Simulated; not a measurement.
Run, HPbSO

The input, for the program (plane waves, PAW):

```yaml
crystal:
  lattice:
    - [0.0, 3.909091, 0.0]
    - [5.301082, -1.954545, 0.0]
    - [-2.070491, 1.954545, -6.275271]
  atoms:
    - { symbol: Pb, position: [0.1719, 0.103, 0.7592] }
    - { symbol: Pb, position: [0.8281, 0.897, 0.2408] }
    - { symbol: S, position: [0.4332, 0.6754, 0.809] }
    - { symbol: S, position: [0.5668, 0.3246, 0.191] }
    - { symbol: O, position: [0.198, 0.805, 0.409] }
    - { symbol: O, position: [0.802, 0.195, 0.591] }
    - { symbol: H, position: [0.108, 0.626, 0.41] }
    - { symbol: H, position: [0.892, 0.374, 0.59] }
  symmetry: { tolerance: 0.0003 }
kpoints:
  mp_grid: { grid: [5, 5, 5], shift: [0, 0, 0] }
  band_path:
    path:
      - [0.0, 0.0, 0.0]
      - [0.58598727, -0.29299364, 0.29299364]
      - [0.41401273, -0.70700636, 0.70700636]
      - [0.0, -0.5, 0.5]
      - [0.0, 0.0, 0.0]
      - [0.0, -0.5, 0.0]
      - [0.47313404, -0.73656702, 0.23656702]
      - [0.52686596, -0.26343298, -0.23656702]
      - [0.0, 0.0, -0.5]
      - [0.0, 0.0, 0.0]
      - [0.5, -0.5, 0.0]
    npoints: 6
magnetization:
  spin_polarized: false
scf:
  occupations: { method: gaussian, width: 0.0121 }
  lower_state_search: "off"
  max_iter: 200
hamiltonian:
  pseudopotentials: { kind: paw }
  xc: r2scan
basis:
  ecutwfc: 500
  fft_grid_basis: typed
output:
  forces: true
  stress: true
  eigenvalues: true
  bader: true
  populations: true
  elf: true
  write_potential: true
  volumetric_format: npy
  dos:
    e_range: [-12, 8]
    de: 0.05
    projected: { site_lists: { H: [H], O: [O], Pb: [Pb], S: [S] } }
checkpoint:
  read: saved_state
```

The saved state is an earlier solution for the same cell, perhaps on another mesh. 

Excerpt of what it printed:

```
Pseudopotentials: kind: paw
Pseudopotential: Pb, paw, valence charge 14, recommended cutoff 500 eV (meta_gga), Pb.paw
Pseudopotential: S, paw, valence charge 6, recommended cutoff 500 eV (meta_gga), S.paw
Pseudopotential: O, paw, valence charge 6, recommended cutoff 500 eV (meta_gga), O.paw
Pseudopotential: H, paw, valence charge 1, recommended cutoff 500 eV (meta_gga), H.paw
Functional definition: r2SCAN
  exchange = r2scan_x(k0 = k0, k1 = k1, a1 = a1)
  correlation = r2scan_c
Crystal: 8 atoms, lattice volume = 130.039 Å³
Basis set: ecut = 500 eV, 3301 PW (Γ), exchange–correlation on 120×180×216 points (64 copies of the dense FFT grid, shifted against one another)
Bands: 35, of which v1, the nominal top of the filled ones, is band 27 counted from 1 (26 counted from 0)
Symmetry: 4 space group operations
Space group: C2/m (ITA 12), of the structure as read, at distance tolerance 1.5e-3 Å
k-points: 39 of 125
Initial density: read from a saved state, or passed on in memory by an earlier SCF of this step, an earlier step, the calling program or the single point that the run made first
Functional: x = r2scan, c = r2scan; τ floored in thin density (d = 2e-4 eV/Å³)
Free energy (F): -26821.8724 eV
Harris-Foulkes:  -26821.8724 eV  (|F-HF|=2.51e-9)
Internal energy: -26821.8720 eV  (E = F + TS)
E sigma→0 (E₀):  -26821.8722 eV
Entropy (-TS):   -0.0004 eV (-0.053 meV/atom)
Fermi energy:    6.1937 eV
--- Per-component energies (eV) ---
  E_band       = -216.3513
  E_kinetic    = 1165.9822
  E_local      = -3638.0714  (includes V_loc(G=0)·N_el)
  E_nonlocal   = 860.6022
  E_hartree    = 1417.7338
  E_xc         = -759.9753
  E_vxc        = -709.3058  (∫ρ·V_xc dr)
  E_paw        = -22410.4578  (= ΣΔE_a)
  E_vpaw       = -775.8528  (= ΣTr[D̂ρ^β])
  E_aug_tail   = 0.0012  (compensation charges beyond the density's cutoff)
  E_vtau       = 44.8218  (kinetic-family band-sum trace: ∫τ·v_τ [+ j·A + Jᵃ·Aᵃ] dr)
  E_ewald      = -3459.3344
  E_core_change = 1.6476  (= ΣΔE_core)
  E_smearing   = -0.0004  (= −TS)
--- Stress (GPa, compression-positive) ---
       -2.8534       0.0000       0.7232
        0.0000       1.9382       0.0000
        0.7232       0.0000       1.5003
  P = ⅓ Tr σ = 0.1950 GPa (1.950 kbar)
--- Löwdin populations: 8 sites ---
  site symbol       q [e]
     0     Pb     13.0985
     1     Pb     13.0985
     2      S      6.4351
     3      S      6.4351
     4      O      6.7148
     5      O      6.7148
     6      H      0.6272
     7      H      0.6272
  spilling = 0.0046 (of n_electrons = 54.0000)
--- Bader charges: 8 sites ---
  site symbol  charge [e]  shift [e]
     0     Pb      1.3891     0.0004
     1     Pb      1.3890     0.0004
     2      S     -0.7501     0.0000
     3      S     -0.7501     0.0000
     4      O     -1.2191     0.0028
     5      O     -1.2191     0.0028
     6      H      0.5802     0.0025
     7      H      0.5802     0.0025
```

Origin: a known structure type with other elements, at an estimated volume, so it need not be a known compound. Caveats: many states at the Fermi level without spin polarisation, so a magnetic state may lie lower; the k mesh is coarse if the cell is a metal.

Timing: the run behind this (8 atoms in its input) needed 2.2 min of wall time on one thread (processor not recorded). The program was a development build.
